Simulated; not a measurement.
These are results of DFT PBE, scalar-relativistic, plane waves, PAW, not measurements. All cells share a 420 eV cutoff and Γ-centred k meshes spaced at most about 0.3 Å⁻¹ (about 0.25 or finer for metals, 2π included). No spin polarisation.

All energies are static (0 K, no zero-point motion).

Compare these two cells of Si₂Sn₃, each relaxed at this level.

A.

```
Si Sn
1.0
     2.18175    1.25963   17.95369
    -2.18175    1.25963   17.95369
     0.00000   -2.51927   17.95369
Si Sn
4 6
Direct
  0.78356 0.78356 0.78356
  0.82755 0.82755 0.82755
  0.21644 0.21644 0.21644
  0.17245 0.17245 0.17245
  0.02635 0.02635 0.02635
  0.97365 0.97365 0.97365
  0.61860 0.61860 0.61860
  0.56539 0.56539 0.56539
  0.38140 0.38140 0.38140
  0.43461 0.43461 0.43461
```

B.

```
Si Sn
1.0
     3.64468    0.00000    0.00000
    -1.82234    3.15639    0.00000
     0.00000    0.00000   21.29744
Si Sn
4 6
Cartesian
  0.0000 2.1043 0.5385
  0.0000 2.1043 10.1102
  1.8223 1.0521 11.1872
  1.8223 1.0521 20.7590
  0.0000 2.1043 5.3244
  0.0000 2.1043 13.3522
  0.0000 2.1043 18.5939
  1.8223 1.0521 2.7035
  1.8223 1.0521 7.9452
  1.8223 1.0521 15.9731
```

Task: Which would you expect to be lower, and how large is the difference?

Result: A is lower, by 53 meV/atom. A has Si and Sn ordered on diamond sites, space group R-3m (No. 166), 29.6 Å³/atom and no gap on its mesh; B has space group P6_3/mmc (No. 194), 24.5 Å³/atom and no gap. Counting Si atoms around Sn (those within 1.25 times the shortest such distance or 1.15 times the sum of covalent radii, 1.27 where that leaves under three; the shortest distance is added where it exceeds 1.18 times the sum of covalent radii; a slash parts the counts of unlike sites), A has Sn 3/3 from 4.5 Å/3 from 5.5 Å and B has Sn 2 from 4.8 Å/4 from 3.0 Å. The lower one is the more open, so pressure narrows the difference. Even the lower one lies +0.16 eV/atom against the reference forms of the elements (uncorrected), so neither is stable at this level. In A, Si on its first site has 1 Si at 2.37 Å and 3 Sn at 2.66 Å; Si on its second site has 1 Si at 2.37 Å and 3 Si at 2.60 Å; Sn on its first site is surrounded by 4 Sn at 2.78–2.84 Å; 2 more sites not described. In B, around Si lie 3 Si at 2.36 Å, 3 Sn at 3.02 Å and 1 Sn at 3.24 Å; around Sn on a site of symmetry -6m2 lie 6 Sn at 3.36 Å and 6 Sn at 3.64 Å; around Sn on a site of symmetry 3m lie 3 Si at 3.02 Å, 1 Si at 3.24 Å, 3 Sn at 3.36 Å and 6 Sn at 3.64 Å. Both come from invented guesses.

Cells relaxed within their symmetry can be saddle points.
